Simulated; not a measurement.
# LaNi2Si2 (I4/mmm): the equilibrium volume, part 2 of 2

Aim: the volume at which the pressure of LaNi2Si2 (I4/mmm) vanishes. This structure was made by substitution into a known type, so it needn't be the compound's stable form.

DFT PBE, scalar-relativistic, plane waves, PAW. Earlier steps stand in the parts before.

### 4 Full relaxation

input.yaml reads:

```yaml
crystal:
  lattice:
    - [-2.0562936321, 2.0562936321, 4.8626769618]
    - [2.0562936321, -2.0562936321, 4.8626769618]
    - [2.0562936321, 2.0562936321, -4.8626769618]
  atoms:
    - { symbol: La, position: [0.0, 0.0, 0.0] }
    - { symbol: Ni, position: [0.75, 0.25, 0.5] }
    - { symbol: Ni, position: [0.25, 0.75, 0.5] }
    - { symbol: Si, position: [0.3669266392, 0.3669266392, 0.0] }
    - { symbol: Si, position: [0.6330733608, 0.6330733608, 0.0] }
basis:
  ecutwfc: 420
kpoints:
  mp_grid: { grid: [10, 10, 10] }
hamiltonian:
  xc: pbe
scf:
  occupations: { method: gaussian, width: 0.05 }
output:
  forces: true
  stress: true
  eigenvalues: true
relax:
  adjacent_minimum: "off"
  f_tol: 0.01
  max_steps: 50
  cell: { stress_tol: 0.1 }
```

On the command line:

```sh
$ dft run input.yaml --threads 8 --pin off --max-ram 14336MiB --backend cpu --events-out ev --progress --plain --runs-dir out
```

Log:

```text
Warning: RAYON_NUM_THREADS=8 ignored (pool sized by the plan → 8); use --threads N
Engine: dft, aarch64-unknown-linux-gnu
Pseudopotentials: kind: paw
Pseudopotential: La, paw, valence charge 11, recommended cutoff 420 eV (normal), La.paw
Pseudopotential: Ni, paw, valence charge 18, recommended cutoff 420 eV (normal), Ni.paw
Pseudopotential: Si, paw, valence charge 4, recommended cutoff 420 eV (normal), Si.paw
Functional definition: PBE
  parameter kappa = 0.804
  parameter beta = 0.06672455060314922
  exchange = pbe_x(kappa = kappa, mu = beta*pi^2/3)
  correlation = pbe_c(beta = beta)
Crystal: 5 atoms, lattice volume = 82.244 Å³
Basis set: ecut = 420 eV, 1645 PW (Γ), exchange–correlation on 80×80×80 points (8 copies of the dense FFT grid, shifted against one another)
Bands: 33, of which v1, the nominal top of the filled ones, is band 28 counted from 1 (27 counted from 0)
Symmetry: 16 space group operations
Space group: I4/mmm (ITA 139), of the structure as read, at distance tolerance 4.3e-5 Å
k-points: 102 of 1000
Non-local potential: La, projectors of the file, l = 0: 3, l = 1: 2, l = 2: 2, l = 3: 3
Non-local potential: Ni, projectors of the file, l = 0: 3, l = 1: 2, l = 2: 3, l = 3: 1
Non-local potential: Si, projectors of the file, l = 0: 2, l = 1: 2, l = 2: 2
PAW form: soft (Blöchl's): semilocal exchange-correlation on the pseudo side does not see the compensation charge
PAW one-centre angular grid: La, 590 points (default); XC on 64 Gauss nodes
PAW one-centre angular grid: Ni, 590 points (default); XC on 64 Gauss nodes
PAW one-centre angular grid: Si, 110 points (default); XC on 64 Gauss nodes
Initial density: superposition of atomic densities (neutral atoms: chi_scale 0, normalization atom), corrected by the library's trained network
Initial wavefunctions: pseudopotential atomic-orbital guess
Functional: x = pbe(κ = 0.804, μ = 0.2195149727645171), c = pbe(β = 0.06672455060314922)
SCF iter   1: F=—  HF=-19205.045789 eV  |F-HF|=—  |Δ(HF+E_count)|=         —  Δρ=4.44e-3  dr2=1.36e-2  ethr=1.77e-3  ⟨swp⟩=6.3  Hψ=13877  notcnv=0
preconditioner: auto → Kerker (q_TF=auto, 2.551 Å⁻¹)  [metal: Δε(μ)=0.003 eV  Ē_g=7.016 eV  σ=0.050 eV  W_gap=0.03  n_scr=30 (ndim 8)  ℏωp=24.9 eV  f_vac=0.000  D(μ)=4.18/eV (n_scr^D=32)]
SCF iter   2: F=—  HF=-19205.045390 eV  |F-HF|=—  |Δ(HF+E_count)|=   3.99e-4  Δρ=1.23e-3  dr2=9.15e-4  ethr=2.47e-5  ⟨swp⟩=2.1  Hψ=6877  notcnv=0  defer=4
SCF iter   3: F=—  HF=-19205.045257 eV  |F-HF|=—  |Δ(HF+E_count)|=   1.33e-4  Δρ=6.04e-4  dr2=4.15e-4  ethr=1.66e-6  ⟨swp⟩=2.3  Hψ=5139  notcnv=0  defer=4
SCF iter   4: F=—  HF=-19205.045203 eV  |F-HF|=—  |Δ(HF+E_count)|=   5.41e-5  Δρ=1.53e-4  dr2=3.15e-5  ethr=7.54e-7  ⟨swp⟩=2.0  Hψ=5052  notcnv=0  defer=4
SCF iter   5: F=—  HF=-19205.045197 eV  |F-HF|=—  |Δ(HF+E_count)|=   5.59e-6  Δρ=6.07e-5  dr2=3.68e-6  ethr=5.73e-8  ⟨swp⟩=2.1  Hψ=5571  notcnv=0  defer=4
SCF iter   6: F=—  HF=-19205.045197 eV  |F-HF|=—  |Δ(HF+E_count)|=   1.25e-7  Δρ=2.07e-5  dr2=2.29e-7  ethr=6.69e-9  ⟨swp⟩=2.1  Hψ=4740  notcnv=0  defer=4
SCF iter   7: F=-19205.045197 eV  HF=-19205.045197 eV  |F-HF|=6.29e-9  |Δ(HF+E_count)|=   2.66e-8  Δρ=3.04e-6  dr2=8.82e-9  ethr=1.82e-10  ⟨swp⟩=8.1  Hψ=14993  notcnv=0
SCF 1 converged in 7 iterations: F = -19205.045197 eV  dr2 = 8.82e-9
relax step   1: F+E_penalty+E_count = -19205.04519721 eV  Δ(F+E_penalty+E_count) = +0.000e0 eV  max|allowed force component| = 1.321e-2 eV/Å  Δτ_max = 0.0000 Å  P = +0.017 GPa  Ω = 82.244 Å³  (7 SCF iters, dr2 threshold 1.00e-7 eV, accepted)
Crystal: 5 atoms, lattice volume = 82.224 Å³
Basis set: ecut = 420 eV, 1629 PW (Γ), exchange–correlation on 80×80×80 points (8 copies of the dense FFT grid, shifted against one another)
Initial density: handed on by an earlier stage of this run
Initial wavefunctions: those handed on with the density
iter 1 solved again at ethr=9.34e-7 eV; its pass at ethr=3.10e-3 eV (dr2=5.14e-4 eV) is discarded
SCF iter   1: F=—  HF=-19205.045612 eV  |F-HF|=—  |Δ(HF+E_count)|=         —  Δρ=7.45e-4  dr2=5.02e-4  ethr=9.34e-7  ⟨swp⟩=2.0  Hψ=18349  notcnv=0
preconditioner: auto → Kerker (q_TF=auto, 2.551 Å⁻¹)  [metal: Δε(μ)=0.011 eV  Ē_g=7.002 eV  σ=0.050 eV  W_gap=0.13  n_scr=30 (ndim 8)  ℏωp=24.9 eV  f_vac=0.000  D(μ)=4.32/eV (n_scr^D=36)]
SCF iter   2: F=—  HF=-19205.045574 eV  |F-HF|=—  |Δ(HF+E_count)|=   3.82e-5  Δρ=1.67e-4  dr2=5.66e-5  ethr=9.13e-7  ⟨swp⟩=1.1  Hψ=3374  notcnv=0
SCF iter   3: F=—  HF=-19205.045562 eV  |F-HF|=—  |Δ(HF+E_count)|=   1.13e-5  Δρ=1.29e-4  dr2=2.53e-5  ethr=1.03e-7  ⟨swp⟩=2.5  Hψ=5904  notcnv=0
SCF iter   4: F=—  HF=-19205.045559 eV  |F-HF|=—  |Δ(HF+E_count)|=   3.37e-6  Δρ=4.23e-5  dr2=1.25e-6  ethr=4.61e-8  ⟨swp⟩=2.2  Hψ=4387  notcnv=0
iter 5 did not close the SCF: its close was put off for the readings that it lacked (scf_convergence_deferred on its scf_iter line)
SCF iter   5: F=-19205.045559 eV  HF=-19205.045559 eV  |F-HF|=1.46e-8  |Δ(HF+E_count)|=   2.10e-7  Δρ=5.41e-6  dr2=3.21e-8  ethr=2.28e-9  ⟨swp⟩=2.3  Hψ=5161  notcnv=0
SCF iter   6: F=-19205.045559 eV  HF=-19205.045559 eV  |F-HF|=7.71e-10  |Δ(HF+E_count)|=   6.12e-9  Δρ=1.79e-6  dr2=3.06e-9  ethr=5.83e-11  ⟨swp⟩=3.3  Hψ=12514  notcnv=0
SCF 2 converged in 6 iterations: F = -19205.045559 eV  dr2 = 3.06e-9
relax step   2: F+E_penalty+E_count = -19205.04555874 eV  Δ(F+E_penalty+E_count) = -3.615e-4 eV  max|allowed force component| = 1.754e-2 eV/Å  Δτ_max = 0.0004 Å  P = +0.035 GPa  Ω = 82.224 Å³  energy of the carried Pulay correction = +3.544e-6 eV  (6 SCF iters, dr2 threshold 2.05e-7 eV, accepted)
Crystal: 5 atoms, lattice volume = 82.202 Å³
iter 1 solved again at ethr=8.39e-8 eV; its pass at ethr=3.10e-3 eV (dr2=4.62e-5 eV) is discarded
SCF iter   1: F=—  HF=-19205.045654 eV  |F-HF|=—  |Δ(HF+E_count)|=         —  Δρ=2.79e-4  dr2=4.87e-5  ethr=8.39e-8  ⟨swp⟩=2.1  Hψ=18163  notcnv=0
preconditioner: auto → Kerker (q_TF=auto, 2.552 Å⁻¹)  [metal: Δε(μ)=0.007 eV  Ē_g=7.000 eV  σ=0.050 eV  W_gap=0.08  n_scr=30 (ndim 8)  ℏωp=24.9 eV  f_vac=0.000  D(μ)=4.37/eV (n_scr^D=36)]
SCF iter   2: F=—  HF=-19205.045657 eV  |F-HF|=—  |Δ(HF+E_count)|=   2.98e-6  Δρ=7.57e-5  dr2=5.31e-6  ethr=8.39e-8  ⟨swp⟩=2.4  Hψ=5267  notcnv=0
SCF iter   3: F=—  HF=-19205.045647 eV  |F-HF|=—  |Δ(HF+E_count)|=   1.03e-5  Δρ=4.00e-5  dr2=1.45e-6  ethr=9.65e-9  ⟨swp⟩=2.0  Hψ=4648  notcnv=0
SCF iter   4: F=—  HF=-19205.045647 eV  |F-HF|=—  |Δ(HF+E_count)|=   3.59e-7  Δρ=1.61e-5  dr2=1.74e-7  ethr=2.64e-9  ⟨swp⟩=2.1  Hψ=5135  notcnv=0
iter 5 did not close the SCF: its close was put off for the readings that it lacked (scf_convergence_deferred on its scf_iter line)
SCF iter   5: F=-19205.045647 eV  HF=-19205.045647 eV  |F-HF|=1.48e-9  |Δ(HF+E_count)|=   1.89e-8  Δρ=1.65e-6  dr2=4.02e-9  ethr=3.17e-10  ⟨swp⟩=2.3  Hψ=5051  notcnv=0
SCF iter   6: F=-19205.045647 eV  HF=-19205.045647 eV  |F-HF|=3.24e-10  |Δ(HF+E_count)|=  3.93e-10  Δρ=6.78e-7  dr2=6.65e-10  ethr=7.31e-12  ⟨swp⟩=2.9  Hψ=12604  notcnv=0
SCF 3 converged in 6 iterations: F = -19205.045647 eV  dr2 = 6.65e-10
relax step   3: F+E_penalty+E_count = -19205.04564671 eV  Δ(F+E_penalty+E_count) = -8.797e-5 eV  max|allowed force component| = 4.992e-3 eV/Å  Δτ_max = 0.0016 Å  P = +0.033 GPa  Ω = 82.202 Å³  energy of the carried Pulay correction = +7.273e-6 eV  (6 SCF iters, dr2 threshold 1.92e-8 eV, accepted)
Initial wavefunctions: pseudopotential atomic-orbital guess (no wavefunctions were taken with the density)
iter 1 solved again at ethr=1.97e-6 eV; its pass at ethr=3.10e-3 eV (dr2=1.09e-3 eV) is discarded
SCF iter   1: F=—  HF=-19205.045641 eV  |F-HF|=—  |Δ(HF+E_count)|=         —  Δρ=3.26e-6  dr2=2.22e-9  ethr=1.97e-6  ⟨swp⟩=2.8  Hψ=21661  notcnv=0
eigensolver tolerance schedule: the retry pair's looser diagonalisation over-reported the residual by 488121.17 of it (diagonalisation noise at an unbounded share of the residual, at the tolerance the schedule requests for it); recorded, not acted on — ethr = c·dr2/N_el stays at c = 1.0e-1
preconditioner: auto → Kerker (q_TF=auto, 2.552 Å⁻¹)  [metal: Δε(μ)=0.007 eV  Ē_g=6.999 eV  σ=0.050 eV  W_gap=0.08  n_scr=30 (ndim 8)  ℏωp=24.9 eV  f_vac=0.000  D(μ)=4.36/eV (n_scr^D=36)]
SCF iter   2: F=—  HF=-19205.045643 eV  |F-HF|=—  |Δ(HF+E_count)|=   1.85e-6  Δρ=1.67e-6  dr2=5.98e-10  ethr=4.04e-12  ⟨swp⟩=4.2  Hψ=10937  notcnv=0
iter 3 did not close the SCF: its close was put off for the readings that it lacked (scf_convergence_deferred on its scf_iter line)
SCF iter   3: F=-19205.045643 eV  HF=-19205.045643 eV  |F-HF|=2.73e-10  |Δ(HF+E_count)|=   1.56e-9  Δρ=7.35e-7  dr2=1.87e-10  ethr=1.09e-12  ⟨swp⟩=2.6  Hψ=5638  notcnv=0
iter 4 did not close the SCF: its close was put off for the readings that it lacked (scf_convergence_deferred on its scf_iter line)
SCF iter   4: F=-19205.045643 eV  HF=-19205.045643 eV  |F-HF|=1.09e-11  |Δ(HF+E_count)|=  3.17e-10  Δρ=1.48e-7  dr2=2.19e-11  ethr=1.00e-12  ⟨swp⟩=1.4  Hψ=3856  notcnv=0
iter 5 did not close the SCF: its close was put off for the readings that it lacked (scf_convergence_deferred on its scf_iter line)
SCF iter   5: F=-19205.045643 eV  HF=-19205.045643 eV  |F-HF|=7.28e-12  |Δ(HF+E_count)|=  3.64e-12  Δρ=7.69e-8  dr2=6.03e-12  ethr=1.00e-12  ⟨swp⟩=1.0  Hψ=3366  notcnv=0
iter 6 did not close the SCF: its close was put off for the readings that it lacked (scf_convergence_deferred on its scf_iter line)
SCF iter   6: F=-19205.045643 eV  HF=-19205.045643 eV  |F-HF|=0.00e0  |Δ(HF+E_count)|=    0.00e0  Δρ=2.40e-8  dr2=2.40e-13  ethr=1.00e-12  ⟨swp⟩=1.0  Hψ=3366  notcnv=0
SCF iter   7: F=-19205.045643 eV  HF=-19205.045643 eV  |F-HF|=0.00e0  |Δ(HF+E_count)|=    0.00e0  Δρ=7.56e-9  dr2=3.29e-14  ethr=1.00e-12  ⟨swp⟩=2.6  Hψ=8924  notcnv=0
SCF 4 converged in 7 iterations: F = -19205.045643 eV  dr2 = 3.29e-14
relax step   4: F+E_penalty+E_count = -19205.04564267 eV  Δ(F+E_penalty+E_count) = +4.041e-6 eV  max|allowed force component| = 5.015e-3 eV/Å  Δτ_max = 0.0000 Å  P = +0.033 GPa  Ω = 82.202 Å³  stress off target by 3.55e-2 GPa  SCF on the basis re-selected at this cell (its energy is not comparable with the rows above)  (7 SCF iters)
basis re-selected at this cell: Δ(F+E_penalty+E_count) = +4.041e-6 eV, ΔP = -0.000 GPa vs the last step (what re-selecting the basis moved, of the pressure what is left beyond the Pulay correction that the steps carried, after the strain that the cell walked since its last selection, with what the two solves' SCF thresholds leave and, on support functions, any second-order correction that the steps lacked; it is no measure of the basis error at this ecutwfc). This SCF's stress stands 3.55e-2 GPa from its target on what of the cell is left free (relax.cell.stress_tol is 1.00e-1 GPa) and its largest allowed force component is 5.02e-3 eV/Å (relax.f_tol is 1.00e-2 eV/Å): within both
SCF converged after 7 iterations
Free energy (F): -19205.045643 eV
Harris-Foulkes:  -19205.045643 eV  (|F-HF|=0.00e0)
Internal energy: -19205.040190 eV  (E = F + TS)
E sigma→0 (E₀):  -19205.042916 eV
Entropy (-TS):   -0.005453 eV (-1.091 meV/atom)
Fermi energy:    13.094202 eV
--- Per-component energies (eV) ---
  E_band       = -703.949879
  E_kinetic    = 844.773721
  E_local      = -10199.664835  (includes V_loc(G=0)·N_el)
  E_nonlocal   = 1418.089458
  E_hartree    = 4410.762884
  E_xc         = -422.593640
  E_vxc        = -464.164396  (∫ρ·V_xc dr)
  E_paw        = -9703.963508  (= ΣΔE_a)
  E_vpaw       = -1124.510588  (= ΣTr[D̂ρ^β])
  E_aug_tail   = 0.001002  (compensation charges beyond the density's cutoff)
  E_ewald      = -5552.445272
  E_smearing   = -0.005453  (= −TS)
  E_closure    = 0.000000  (closes the sum)
  Σ components = -19205.045643   (vs F -19205.045643, Δ=0.00e0)
--- Forces (eV/Å), atoms counted from 1 ---
  atom   1  La    -0.00000000     0.00000000    -0.00000000
  atom   2  Ni    -0.00000000    -0.00000000     0.00000000
  atom   3  Ni    -0.00000000    -0.00000000     0.00000000
  atom   4  Si     0.00000000    -0.00000000     0.00501534
  atom   5  Si     0.00000000    -0.00000000    -0.00501534
  max |Σ_I F_I| component: 7.63e-17 eV/Å
--- Stress (GPa, compression-positive) ---
        0.035466       0.000000       0.000000
        0.000000       0.035466      -0.000000
        0.000000       0.000000       0.028655
  P = ⅓ Tr σ = 0.0332 GPa (0.332 kbar)
--- Band table (eV; the first three rows and the last of 102) ---
  k-point 0: bands = ["-90.0493", "-90.0470", "-50.4609", "-50.4576", "-50.4551", "-50.4551", "-50.4373", "-50.4373", "-18.7372", "-2.6396", "-2.4236", "-2.4236", "2.8465", "6.7394", "7.9386", "10.1845", "10.1845", "10.3512", "10.8276", "10.8276", "11.3607", "11.3949", "11.7284", "11.7811", "11.7811", "11.7816", "12.2906", "12.5975", "14.4802", "14.4802", "15.0011", "15.9188", "16.1018"]
  k-point 1: bands = ["-90.0492", "-90.0471", "-50.4607", "-50.4578", "-50.4553", "-50.4532", "-50.4391", "-50.4371", "-18.7320", "-2.6296", "-2.4897", "-2.4593", "3.0686", "6.6634", "8.0996", "9.8971", "10.2359", "10.3501", "10.4699", "10.6949", "11.3777", "11.5808", "11.6346", "11.6516", "11.7498", "11.8898", "12.4621", "12.6012", "13.8275", "14.7562", "15.3751", "15.9161", "16.0817"]
  k-point 2: bands = ["-90.0489", "-90.0474", "-50.4603", "-50.4581", "-50.4557", "-50.4484", "-50.4441", "-50.4367", "-18.7186", "-2.6288", "-2.6050", "-2.5512", "3.6158", "6.5213", "8.3138", "9.4381", "9.5448", "10.3818", "10.6015", "10.6219", "11.3361", "11.4863", "11.5270", "11.5919", "11.6052", "12.2349", "12.5627", "12.6447", "13.2081", "15.3219", "15.8476", "15.8824", "15.9837"]
  k-point 101: bands = ["-90.0493", "-90.0470", "-50.4609", "-50.4576", "-50.4551", "-50.4551", "-50.4372", "-50.4372", "-18.7343", "-2.8085", "-2.4267", "-2.4267", "4.3824", "4.4978", "9.1007", "9.9793", "9.9793", "10.3870", "10.6124", "10.7169", "10.7169", "10.7202", "11.7432", "12.2905", "12.3798", "12.3798", "13.4263", "14.0050", "15.3918", "15.4256", "15.5915", "15.5915", "15.9702"]
--- Relaxed structure (3 steps of the walk, 3 accepted, 1 SCFs on fresh bases) ---
  F+E_penalty+E_count = -19205.04564267 eV   max|allowed force component| = 5.015e-3 eV/Å   (the final SCF, on the basis selected at the relaxed cell)
  cell:  # Å, volume = 82.2023 Å³
    - [-2.0596604596891646, 2.0596604596891646, 4.844316944689841]
    - [2.0596604596891646, -2.0596604596891646, 4.844316944689841]
    - [2.0596604596891646, 2.0596604596891646, -4.844316944689841]
  atoms:
    - { symbol: La, position: [2.2296405477944307e-21, 2.229640547794431e-21, 2.736635696580706e-35] }
    - { symbol: Ni, position: [0.7499999999999999, 0.24999999999999997, 0.49999999999999994] }
    - { symbol: Ni, position: [0.24999999999999997, 0.7499999999999999, 0.49999999999999994] }
    - { symbol: Si, position: [0.3670410288485095, 0.3670410288485095, 2.1370015506383462e-35] }
    - { symbol: Si, position: [0.6329589711514905, 0.6329589711514905, 2.507464827428423e-35] }
```

Wall time 9.2 s (8 threads of Arm Neoverse V2, shared host); peak memory 0.69 GiB.

Relaxation path:

```tsv
step	energy from step 1 (meV/atom)	largest force component (eV/Å)	pressure (GPa)	volume (Å³/atom)
1	0.0	0.013	0.02	16.449
2	-0.1	0.018	0.04	16.445
3	-0.1	0.005	0.03	16.440
4	-0.1	0.005	0.03	16.440
```

Step 1 is the start. Step 4 repeats the geometry before it on a plane-wave basis chosen anew for the final cell, which leaves the energy as it was.

This gives: volume 16.440 Å³/atom, pressure 0.03 GPa, no gap.

### 5 The volume search in one table

```tsv
step	level	mesh	relaxed	volume (Å³/atom)	pressure (GPa)
2	PBE	6×6×6	nothing	15.496	7.71
3	PBE	8×8×8	all	16.449	0.04
4	PBE	10×10×10	all	16.440	0.03
```

How the cell compares, before and after:

| cell as typed | before | after | change |
| --- | --- | --- | --- |
| a (Å) | 5.618 | 5.653 | +0.6 % |
| b (Å) | 5.618 | 5.653 | +0.6 % |
| c (Å) | 5.618 | 5.653 | +0.6 % |
| α (°) | 138.35 | 137.26 | -1.09° |
| β (°) | 138.35 | 137.26 | -1.09° |
| γ (°) | 60.37 | 62.04 | +1.67° |
| volume (Å³/atom) | 15.496 | 16.440 | +6.1 % |
| shortest distance (Å) | 2.339 | 2.351 | +0.5 % |
| space group | I4/mmm | I4/mmm | same |

### 6 Summary of results

What follows sums up all 2 parts. Changes of volume or cell count from the first structure of part 1.

| quantity | value |
| --- | --- |
| volume | 16.440 Å³/atom |
| pressure | 0.03 GPa |
| conventional cell | a = 4.119 Å, b = 4.119 Å, c = 9.689 Å, α = 90.00°, β = 90.00°, γ = 90.00° |
| gap on the mesh | none (metal) |

**Reading.** Over the 3 runs shown the cell moved from 15.50 to 16.44 Å³/atom, a change of +6.1 %, where the pressure is zero within 0.03 GPa. Spin polarisation wasn't allowed in this run.
